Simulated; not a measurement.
An ordered 4-atom cell of Ba₂SeO on the rocksalt lattice (R-3m), relaxed with r2SCAN. The symmetry is R-3m (No. 166, trigonal); a = 4.271 Å, c = 21.310 Å in the conventional setting, 28.05 Å³ an atom. O is surrounded by 6 Ba at 2.88 Å; Se is surrounded by 6 Ba at 3.22 Å; Ba is surrounded by 3 O at 2.88 Å and 3 Se at 3.22 Å.

The axes x, y and z are those of this cell:
```
CELL_PARAMETERS angstrom
2.13528 1.23281 7.10328
-2.13528 1.23281 7.10328
0.00000 -2.46561 7.10328
ATOMIC_POSITIONS crystal
O 0.00000 0.00000 0.00000
Se 0.50000 0.50000 0.50000
Ba 0.26373 0.26373 0.26373
Ba 0.73627 0.73627 0.73627
```

Unstrained: With PBE the valence top lies at Γ and the conduction bottom at F, 1.755 eV higher; the smallest vertical gap, at F, is 1.990 eV. The r2SCAN gap is indirect, 2.099 eV (Γ to F), below the direct gap of 2.336 eV at F. Meshes: PBE 8×8×8, r2SCAN 8×8×8. Strains are changes of length per length. After each strain the atoms were relaxed again with r2SCAN within the symmetry that the strain leaves, so tilts or polar shifts that break it weren't tested; points keep the names that they have in the unstrained zone. The calculation is spin-unpolarised, and the structure need not be a phase that has been made.

(1) Apply biaxial +4.07 % in x and y, z held. How far does the gap move, against the unstrained cell?

Results:

(1) PBE: the gap goes from 1.755 to 1.980 eV (+0.225 eV); with r2SCAN the top three valence levels at Γ, grouped 2+1 from the top over 502 meV, become 2+1 over 237 meV. r2SCAN: the gap goes from 2.099 to 2.331 eV (+0.232 eV). The r2SCAN energy rises by 31.3 meV an atom.

The runs are scalar-relativistic, without spin-orbit coupling.

The splittings at Γ are without spin-orbit coupling, which regroups them where it is of like size or larger.

Wall-clock times with 4 atoms in the input: PBE single point, 10 s on 4 threads; PBE band structure, 27 s on 2 threads; r2SCAN single point (2 runs), 17 to 42 s each on 2 to 4 threads; PBE relaxation, 85 s on 2 threads; r2SCAN relaxation, 1.9 min on 2 threads. They ran on Arm Neoverse N1 (where recorded). The times give a sense of scale, and aren't a controlled comparison. Some hosts were shared, and the program was a development build.
